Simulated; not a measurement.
**Si3Br (R-3m) at 2 levels of theory**

One geometry, relaxed with PBE; plane waves with PAW potentials, scalar-relativistic. No spin polarisation. Gaps are the least over mesh and band path; pressure is positive in compression.

```
Si Br
1.0
     1.95060    1.12618   15.16694
    -1.95060    1.12618   15.16694
     0.00000   -2.25236   15.16694
Si Br
6 2
Direct
  0.07733 0.07733 0.07733
  0.39401 0.39401 0.39401
  0.34190 0.34190 0.34190
  0.65810 0.65810 0.65810
  0.92267 0.92267 0.92267
  0.60599 0.60599 0.60599
  0.12666 0.12666 0.12666
  0.87334 0.87334 0.87334
```

| level | cutoff (eV) | k mesh | gap (eV) | pressure (GPa) |
| --- | --- | --- | --- | --- |
| PBE | 420 | 12×12×12 | 0.90 | 0.0 |

Problem. What comes out on the same cell with r2SCAN?

Solution.
```tsv
level	cutoff (eV)	k mesh	gap (eV)	pressure (GPa)
r2SCAN	500	12×12×12	1.11	-1.3
```

The cell holds layers, chains or molecules and no dispersion correction was added, so their binding is poorly described.

It was reached by relaxing an invented guess, and it needn't be the stable form of this composition.

Wall-clock times with 8 atoms in the input, where recorded: PBE cell relaxation (2 runs), 41 s to 6.5 min each; PBE single point, 11 min; r2SCAN single point, 15 min. They ran on one thread of Intel Xeon at 2.7 GHz. Each time covers all that its run computed. The hosts were shared with other jobs. The program was a development build.
